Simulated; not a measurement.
## Polymorphs of SiP7

Theory: DFT PBE, scalar-relativistic, plane waves, PAW. All cells share a 420 eV cutoff and Γ-centred k meshes spaced at most about 0.3 Å⁻¹ (about 0.25 or finer for metals, 2π included). No spin polarisation.

Energies over the elements count from the elements' standard structures at the same level, with no fitted energy shifts. The references include black phosphorus.

These are static total energies at zero pressure. The comparison covers the computed candidates alone. For metals, differences of a few meV/atom aren't resolved. No dispersion correction is applied, so the spacing and binding between layers, chains or molecules are poorly described (P-3m1, Pm), and this can change margins and order among such cells. In R3m, Fmmm, Pm-3m, Pm an odd number of electrons in the primitive cell allows no gap without spin; a larger cell or a magnetic state could open one. The reference form of P is held partly by dispersion forces, which this level lacks.

Invented guesses were relaxed alike, and ends that match in structure were merged. ΔE counts from the first row. Coordination counts P atoms around Si (those within 1.25 times the shortest such distance or 1.15 times the sum of covalent radii; a plus sign parts nearer from farther groups).

| # | reached from | type and space group | atoms | Å³/atom | coordination | ΔE (meV/atom) | gap on mesh (eV) |
| --- | --- | --- | --- | --- | --- | --- | --- |
| 1 | a cell proposed by chemical analogy | R3m (No. 160) | 8 | 16.6 | Si 3+3 | 0 | 0.00 |
| 2 | a cell proposed by chemical analogy | P-3m1 (No. 164) | 16 | 21.8 | Si 3 | 48 | 0.00 |
| 3 | random cell | Fmmm (No. 69) | 8 | 14.8 | Si 6 | 54 | 0.00 |
| 4 | a cell proposed by chemical analogy | Pm-3m (No. 221) | 8 | 14.8 | Si 6 | 57 | 0.00 |
| 5 | a cell proposed by chemical analogy | Pm (No. 6) | 8 | 19.0 | Si 3 | 60 | 0.00 |

The lowest: Space group R3m (No. 160), trigonal, a = 6.926 Å, c = 9.579 Å. Around Si lie 3 P at 2.37 Å and 3 P at 2.78 Å; P on a site of symmetry m is surrounded by 3 P at 2.27–2.32 Å and 3 P at 2.84–2.90 Å; around P on a site of symmetry 3m lie 3 P at 2.32 Å; P on a second site of symmetry m is surrounded by 2 P at 2.27 Å, 1 Si at 2.37 Å, 1 Si at 2.78 Å and 2 P at 2.90 Å. Its energy over the elements is +0.03 eV/atom. The formation energy is too near zero to say whether this cell lies below the elements. An observed structure of this formula, if there is one, may be missing.

```cif
data_structure
_symmetry_space_group_name_H-M 'R3m:H'
_symmetry_Int_Tables_number 160
_cell_length_a 6.9264
_cell_length_b 6.9264
_cell_length_c 9.5795
_cell_angle_alpha 90.000
_cell_angle_beta 90.000
_cell_angle_gamma 120.000
_cell_volume 398.00
loop_
_atom_site_label
_atom_site_type_symbol
_atom_site_symmetry_multiplicity
_atom_site_Wyckoff_symbol
_atom_site_fract_x
_atom_site_fract_y
_atom_site_fract_z
_atom_site_occupancy
Si1 Si 3 a 0.33333 0.66667 0.68327 1
P1 P 9 b 0.49863 0.50137 0.00500 1
P2 P 3 a 0.33333 0.66667 0.21774 1
P3 P 9 b 0.16894 0.83106 0.88810 1
```

The second: Space group P-3m1 (No. 164), trigonal, a = 6.716 Å, c = 8.924 Å. Around Si lie 3 P at 2.32 Å and 1 Si at 2.76 Å; P on a site of symmetry m has 3 P at 2.25–2.29 Å; P on a second site of symmetry m is surrounded by 2 P at 2.25 Å and 1 Si at 2.32 Å; around P on a site of symmetry 3m lie 3 P at 2.29 Å. Counting P atoms around Si, the first has Si 3+3 and the second has Si 3. The first and the second both hold P–P nets. Cells relaxed within their symmetry can be saddle points.

Space group P-3m1 (No. 164). a = 6.716 Å, b = 6.716 Å, c = 8.924 Å, α = 90.00°, β = 90.00°, γ = 120.00°
| atom | site | symmetry | x | y | z |
| --- | --- | --- | --- | --- | --- |
| Si | 2c | 3m. | 0.0000 | 0.0000 | 0.1544 |
| P | 6i | .m. | 0.4985 | 0.9970 | 0.8169 |
| P | 6i | .m. | 0.3249 | 0.1624 | 0.6955 |
| P | 2d | 3m. | 0.3333 | 0.6667 | 0.6767 |

Some structure types and database cells were kept out of the candidates from the start, so a known form may be missing.
